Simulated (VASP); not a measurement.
# Nb: surface energy

Nb, slab, 13 atoms in the cell. LDA; PAW potentials Nb_sv (LDA set).

Crystal: Nb, Im-3m; Vacuum (Å): 20; k-point spacing in the plane (1/Å): 0.12; Face: (1 0 0); Atomic planes: 13; Starting cell: bulk cell relaxed first with the same functional.

## Input

INCAR.step1:
```
ALGO     = Normal         # electronic algorithm
EDIFF    = 1E-7           # SCF threshold, eV
ENCUT    = 525            # plane-wave cutoff, eV
GGA      = CA             # functional
ISMEAR   = 1              # smearing method
KPAR     = 8            
LASPH    = True           # aspherical terms in the spheres
LCHARG   = False          # write CHGCAR
LREAL    = False          # projectors in reciprocal space
LWAVE    = False          # write WAVECAR
NELM     = 120            # most SCF steps
PREC     = Accurate       # precision mode
SIGMA    = 0.05           # smearing width, eV
```

INCAR.step2, as INCAR.step1 but for:
```
+ DIPOL = 0.5 0.5 0.5
+ IDIPOL = 3
+ LDIPOL = True
+ LVACPOTAV = True
+ LVHAR = True
```

KPOINTS.step1:
```
Automatic mesh
0
Gamma
  17 17 33
  0 0 0
```

KPOINTS.step2:
```
Automatic mesh
0
Gamma
  17 17 1
  0 0 0
```

POSCAR.step1:
```
Nb
1.0
    3.2439807299      0.0000000000      0.0000000000
    0.0000000000      3.2439807299      0.0000000000
    1.6219903649      1.6219903649      1.6219903649
Nb
1
Direct
    0.0000000000      0.0000000000      0.0000000000
```

POSCAR.step2:
```
Nb
1.0
    3.2439807299      0.0000000000      0.0000000000
    0.0000000000      3.2439807299      0.0000000000
    0.0000000000      0.0000000000     39.4638843807
Nb
13
Direct
    0.2500000000      0.2500000000      0.2533962421
    0.7500000000      0.7500000000      0.2944968685
    0.2500000000      0.2500000000      0.3355974947
    0.7500000000      0.7500000000      0.3766981210
    0.2500000000      0.2500000000      0.4177987473
    0.7500000000      0.7500000000      0.4588993737
    0.2500000000      0.2500000000      0.5000000000
    0.7500000000      0.7500000000      0.5411006263
    0.2500000000      0.2500000000      0.5822012527
    0.7500000000      0.7500000000      0.6233018790
    0.2500000000      0.2500000000      0.6644025053
    0.7500000000      0.7500000000      0.7055031315
    0.2500000000      0.2500000000      0.7466037579
```

Commands (each step's output is kept before the next begins):
```
cat potpaw_LDA.64/Nb_sv/POTCAR > POTCAR
cp INCAR.step1 INCAR
cp KPOINTS.step1 KPOINTS
cp POSCAR.step1 POSCAR
mpirun -np 8 vasp_std > vasp.out
rm WAVECAR CHG
cp INCAR.step2 INCAR
cp KPOINTS.step2 KPOINTS
cp POSCAR.step2 POSCAR
mpirun -np 8 vasp_std > vasp.out
```

## Result

- Surface energy, atoms not relaxed (J/m²): 2.95
- Work function, upper and lower face (eV): 4.03, 4.03

Work function: 4.03 eV on both faces.

Limits: The atoms keep their starting positions, so the number serves for convergence, not as the relaxed result.

VASP 6.6.1 took 774 s on 8 cores (AMD EPYC 9R45 (Zen 5)), a shared host.
